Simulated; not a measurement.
Level of theory: DFT PBE, scalar-relativistic, plane waves, PAW. Cutoff 420 eV, Γ-centred meshes of about 0.25 Å⁻¹ or finer for metals and 0.3 Å⁻¹ for insulators (2π included), Gaussian smearing. No spin polarisation.

Temperature and zero-point effects are left out.

Two relaxed structures of Si4Ge:

A. Space group R-3m (No. 166), trigonal, a = 3.905 Å, c = 47.838 Å. Around Si on its first site lie 3 Si at 2.38 Å and 1 Ge at 2.42 Å; Si on its second site has 4 Si at 2.37–2.38 Å; Si on its third site is surrounded by 4 Si at 2.37–2.38 Å; around Si on its fourth site lie 4 Si at 2.37–2.38 Å; Ge has 1 Si at 2.42 Å and 3 Ge at 2.43 Å.

B. Space group R-3m (No. 166), trigonal, a = 3.904 Å, c = 47.801 Å. Around Si on its first site lie 1 Si at 2.36 Å and 3 Ge at 2.40 Å; Si on its second site is surrounded by 4 Si at 2.37–2.38 Å; Si on its third site is surrounded by 3 Si at 2.38 Å and 1 Ge at 2.43 Å; Si on its fourth site has 4 Si at 2.36–2.38 Å; Ge has 4 Si at 2.40–2.43 Å.

**Question.** Which placement of the atoms is lower in energy, and by how much?

**Answer.** They are level within the accuracy (under 1 meV/atom apart). The two share one framework of sites and differ in which element sits where. A has Si and Ge ordered on diamond sites, space group R-3m (No. 166), 21.1 Å³/atom and a gap of 0.36 eV on its mesh; B has Si and Ge ordered on diamond sites, space group R-3m (No. 166), 21.0 Å³/atom and a gap of 0.55 eV. Counting Si atoms around Ge (those within 1.25 times the shortest such distance or 1.15 times the sum of covalent radii), A has Ge 1 and B has Ge 4. Both come from trial cells of a structure search.

Kohn–Sham gaps at this level usually fall short of measured ones. Small gaps are read on the mesh alone, and bands can cross between its points. With atoms moved at random, A came back. B had no clear such test and can be a saddle point.

Cost: of two of the runs behind this (PBE cell relaxation; inputs of 10 atoms), the shorter took 67 s of wall time and the longer 1.9 min, on one thread of AMD EPYC 9R45 (Zen 5). Launch command: `dft run input.yaml --threads 1 --pin off --max-ram 2560MiB --backend cpu --events-out ev --progress --plain --runs-dir out`. The hosts were shared, and the program was a development build.
